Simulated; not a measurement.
What moves the pressure of NbAs?

```yaml
crystal:
  lattice:
    - [0.00000, 2.63760, 2.63760]
    - [2.63760, 0.00000, 2.63760]
    - [2.63760, 2.63760, 0.00000]
  atoms:
    - { symbol: Nb, position: [0.00000, 0.00000, 0.00000] }
    - { symbol: As, position: [0.50000, 0.50000, 0.50000] }
```

Atoms are numbered in the order listed.

The structure comes from a relaxation in the same program, started in the rocksalt type, and has space group Fm-3m. Whether it is a known phase or the ground state wasn't checked.

Theory: DFT, PBE, all-electron LAPW, scalar-relativistic.

Sampling and basis: a Γ-centred 11×11×11 k mesh, Fermi–Dirac smearing of 0.05 eV, basis error target 0.25 meV/atom, no spin polarisation.

In this reference run the pressure is 0.0 GPa (positive in compression). Each change below is made alone, on the same k mesh, with fractional coordinates held unless an atom is moved; x, y and z are the Cartesian axes.

Problem. Order the changes by the shift of the pressure, most negative first.
A. functional r2scan
B. no relativity
C. spin-orbit coupling on
D. volume scaled by 0.98
E. functional pbesol
F. volume scaled by 1.02

Solution. E (-5.2 GPa), F (-2.7 GPa), A (-1.3 GPa), C (0.0 GPa), B (+1.4 GPa), D (+3.0 GPa).

Timing: 7 timed runs behind this (inputs of 2 atoms) needed 23 s to 3.4 min of wall time each (median 37 s), on one thread of Arm Neoverse N1 (where recorded). Launch command: `dft run input.yaml --threads 1 --pin off --max-ram 2048MiB --backend cpu --events-out ev --progress --plain --runs-dir out`. Some hosts were shared, so the times are rough. The program was a development build.
